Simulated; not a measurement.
## CsCl: reading a single point

```
CELL_PARAMETERS angstrom
0.00000 3.39229 3.39229
3.39229 0.00000 3.39229
3.39229 3.39229 0.00000
ATOMIC_POSITIONS crystal
Cs 0.00000 0.00000 0.00000
Cl 0.50000 0.50000 0.50000
```

Single point with PBE, no spin polarisation. Cutoff 420 eV, PAW datasets, 7×7×7 Γ-centred k mesh, cold filling (width 0.0818 eV).

**Question.** What is the band gap?

**Answer.** The gap is 5.15 eV, indirect (the least direct gap found is 5.26 eV).

**Question.** What do density and ELF say about some of the short contacts?

**Answer.** Cs–Cl at 3.39 Å: least valence density 0.09 e/Å³ and ELF 0.06 there, a closed-shell (ionic or weak) contact. These are pseudo-fields; inside the PAW spheres they differ from the all-electron ones.

**Question.** Is the cell too large or too small?

**Answer.** The pressure is 2.1 GPa (compression positive), so with the atoms held at these fractions the cell would first expand.

**Question.** What is the formation energy?

**Answer.** -1.98 eV an atom against the elements' usual phases (free molecules for gases, crystals otherwise, with no correction for O₂ or N₂), so it is bound against them; other compounds may still compete. Relaxing would lower it.

**Question.** Which element gives electrons and which takes them?

**Answer.** Bader charges in e: Cs +0.83, Cl -0.83. In the mean Cs gives up most and Cl takes most.

Origin: a known structure type with other elements, at an estimated volume, so it need not be a known compound.

The run behind this (2 atoms in its input, 3 SCF iterations) took 17 s of wall time on one thread (processor not recorded). The program was a development build.
